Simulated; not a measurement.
A relaxation of cell and atoms of MoSTe as a Janus 2H monolayer with a PAW code, at the level PBEsol. The starting cell comes from a relaxation with PBE.

input.yaml:
```yaml
crystal:
  lattice:
    - [3.3674120726, 0.0, 0.0]
    - [-1.6837060363, 2.9162643999, 0.0]
    - [0.0, 0.0, 31.0533502432]
  atoms:
    - { symbol: Mo, position: [0.3333333333, 0.6666666667, 0.2944599759] }
    - { symbol: S, position: [0.6666666667, 0.3333333333, 0.3418580752] }
    - { symbol: Te, position: [0.6666666667, 0.3333333333, 0.2331533518] }
  periodic: [true, true, false]
kpoints:
  mp_grid: { grid: [12, 12, 1] }
hamiltonian:
  xc: pbesol
scf:
  occupations: { method: fermi_dirac, width: 0.02 }
relax:
  f_tol: 0.005
  cell: {}
```

What the program printed (shortened):
```
Functional definition: PBEsol
Crystal: 3 atoms, lattice volume = 304.952 Å³
Basis set: ecut = 420 eV, 5995 PW (Γ)
Bands: 22, of which v1, the nominal top of the filled ones, is band 18 counted from 1 (17 counted from 0)
Symmetry: 6 space group operations
Space group: P3m1 (ITA 156)
k-points: 19 of 144 (time reversal used)
preconditioner: auto → Resta (q_TF=auto, 1.911 Å⁻¹)  ε∞=2.5  [insulator: Δε(μ)=0.953 eV  σ=0.020 eV  ℏωp=9.0 eV]
SCF 1 converged in 9 iterations: F = -12685.483051 eV  dr2 = 4.75e-8
relax step 1: F+E_penalty+E_count = -12685.48305097 eV  max|allowed force component| = 3.881e-1 eV/Å  Δτ_max = 0.0000 Å  P = -2.848 N/m  Ω = 304.952 Å³
SCF 2 converged in 8 iterations: F = -12685.478080 eV  dr2 = 1.30e-8
relax step 2: F+E_penalty+E_count = -12685.47807977 eV  max|allowed force component| = 1.012e0 eV/Å  Δτ_max = 0.0489 Å  P = +1.689 N/m  Ω = 293.842 Å³  (rejected)
SCF 3 converged in 13 iterations: F = -12685.509349 eV  dr2 = 4.11e-12
relax step 3: F+E_penalty+E_count = -12685.50934867 eV  max|allowed force component| = 5.136e-2 eV/Å  Δτ_max = 0.0112 Å  P = -1.011 N/m  Ω = 299.437 Å³
SCF 4 converged in 9 iterations: F = -12685.512398 eV  dr2 = 1.24e-7
relax step 4: F+E_penalty+E_count = -12685.51239792 eV  max|allowed force component| = 1.108e-1 eV/Å  Δτ_max = 0.0149 Å  P = +0.239 N/m  Ω = 293.757 Å³
SCF 5 converged in 7 iterations: F = -12685.513403 eV  dr2 = 3.53e-8
relax step 5: F+E_penalty+E_count = -12685.51340262 eV  max|allowed force component| = 3.871e-3 eV/Å  Δτ_max = 0.0087 Å  P = +0.016 N/m  Ω = 295.327 Å³
SCF 6 converged in 8 iterations: F = -12685.513104 eV  dr2 = 3.68e-12
relax step 6: F+E_penalty+E_count = -12685.51310377 eV  max|allowed force component| = 3.817e-3 eV/Å  Δτ_max = 0.0000 Å  P = +0.016 N/m  Ω = 295.327 Å³  (SCF on a basis re-selected at this cell)
Free energy (F): -12685.513104 eV
Fermi energy:    -4.624386 eV
--- Forces (eV/Å), atoms counted from 1 ---
  atom   1  Mo      0.00000      0.00000    -0.00382
  atom   2  S       0.00000      0.00000      0.00334
  atom   3  Te      0.00000      0.00000      0.00048
--- 2D stress c σ (N/m, compression-positive) ---
        0.016449       0.000000       0.000000
        0.000000       0.016449       0.000000
        0.000000       0.000000       0.000000
  P = ½ c Tr σ = 0.0164 N/m
--- Relaxed structure (5 steps of the walk, 4 accepted, 1 SCFs on fresh bases) ---
  F+E_penalty+E_count = -12685.51310377 eV   max|allowed force component| = 3.817e-3 eV/Å
  cell:  # Å, volume = 295.3267 Å³
    - [3.313842, 0.000000, 0.000000]
    - [-1.656921, 2.869872, 0.000000]
    - [0.000000, 0.000000, 31.053350]
  atoms:
    - { symbol: Mo, position: [0.333333, 0.666667, 0.294430] }
    - { symbol: S, position: [0.666667, 0.333333, 0.341722] }
    - { symbol: Te, position: [0.666667, 0.333333, 0.233320] }
```

In 5 steps the area changed by -3.2 %; between the first SCF and the last, each on a basis chosen for its cell, the energy fell by 10.0 meV an atom. Final cell: the sheet's in-plane cell has a = 3.314 Å, b = 3.314 Å (γ = 120.0°), and its outermost atoms lie 3.37 Å apart along the normal. Mo has 3 S at 2.41 Å and 3 Te at 2.69 Å; S has 3 Mo at 2.41 Å; Te has 3 Mo at 2.69 Å.

Computed, not measured; no magnetism was allowed, and whether the structure is a known phase isn't checked.

Cost: one of the runs behind this, the PBE band structure (3 atoms in its input), took 7.4 s (wall time) on 2 threads (processor not recorded). Launch command: `dft run input.yaml --threads 2 --pin off --max-ram 18432MiB --backend cpu --events-out ev --progress --plain --runs-dir out`. The program was a development build.
